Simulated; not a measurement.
# Polymorphs of LiOs2

These are results of an electronic-structure code, DFT PBE, scalar-relativistic, plane waves, PAW, not measurements. Settings: cutoff 420 eV, Γ-centred meshes spaced at most about 0.3 Å⁻¹, and about 0.25 Å⁻¹ or finer for metals (2π included), Gaussian smearing. No spin polarisation.

The zero of energy is the elements' standard structures at the same level; no fitted shifts are applied.

These are static total energies at zero pressure. Only the structures computed here compete, so a lower one can exist. Spin–orbit coupling, which can matter for Os, is left out.

Invented guesses were relaxed alike, and ends that match in structure were merged. ΔE counts from the first row. Coordination counts all near atoms (those within 1.25 times the shortest distance at each site; a plus sign parts nearer from farther groups). The ends were matched against large subsets of the Crystallography Open Database and the Materials Project, so a missing match doesn't prove that a structure is unreported.

| # | reached from | type and space group | atoms | Å³/atom | coordination | ΔE (meV/atom) | gap on mesh (eV) | in databases |
| --- | --- | --- | --- | --- | --- | --- | --- | --- |
| 1 | a relaxed cell, shaken at random and relaxed again | Immm (No. 71) | 3 | 13.4 | Li 12, Os 12 | 0 | 0.00 | no match |
| 2 | a relaxed cell, shaken at random and relaxed again | P6_3/mmc (No. 194) | 6 | 15.1 | Li 14, Os 7+3 | 119 | 0.00 | no match |
| 3 | AlB2 type (P6/mmm) | P6/mmm (No. 191) | 3 | 14.4 | Li 2+12, Os 5+6 | 265 | 0.00 | no match |
| 4 | cubic Laves (C15) type (Fd-3m) | cubic Laves (C15), Fd-3m (No. 227) | 6 | 16.0 | Li 16, Os 6+6 | 320 | 0.00 | no match |
| 5 | random cell | P4/mmm (No. 123) | 3 | 18.7 | Li 8+4, Os 4+4 | 776 | 0.00 | no match |

The lowest: Space group Immm (No. 71), orthorhombic, a = 2.743 Å, b = 3.735 Å, c = 7.863 Å. Li is surrounded by 10 Os at 2.56–2.69 Å and 2 Li at 2.74 Å; around Os lie 5 Li at 2.56–2.69 Å and 7 Os at 2.60–2.74 Å. Its energy over the elements is +0.23 eV/atom. A positive value: parting into the elements would lower its energy. An observed structure of this formula, if there is one, may be missing.

```yaml
crystal:
  lattice:
    - [-1.37144, 1.86726, 3.93136]
    - [1.37144, -1.86726, 3.93136]
    - [1.37144, 1.86726, -3.93136]
  atoms:
    - { symbol: Li, position: [0.00000, 0.00000, 0.00000] }
    - { symbol: Os, position: [0.67449, 0.67449, 0.00000] }
    - { symbol: Os, position: [0.32551, 0.32551, 0.00000] }
```

The second: Space group P6_3/mmc (No. 194), hexagonal, a = 4.206 Å, c = 5.905 Å. Around Li lie 6 Os at 2.71 Å, 2 Li at 2.95 Å and 6 Os at 2.99 Å; Os is surrounded by 4 Os at 2.42–2.49 Å, 3 Li at 2.71 Å and 3 Li at 2.99 Å. Counting all near atoms, the first has Li 12, Os 12 and the second has Li 14, Os 7+3. Shaken at random and relaxed again, row 5 falls into row 1, 0.78 eV/atom lower, so it is a saddle point or a shallow minimum. Cells without such a test can be saddle points.

```
Li Os
1.0
     4.20636    0.00000    0.00000
    -2.10318    3.64282    0.00000
     0.00000    0.00000    5.90505
Li Os
2 4
Direct
  0.00000 0.00000 0.75000
  0.00000 0.00000 0.25000
  0.33333 0.66667 0.04525
  0.33333 0.66667 0.45476
  0.66667 0.33333 0.95476
  0.66667 0.33333 0.54524
```

Some types were kept out of the candidates beforehand, so the set may lack a known form.
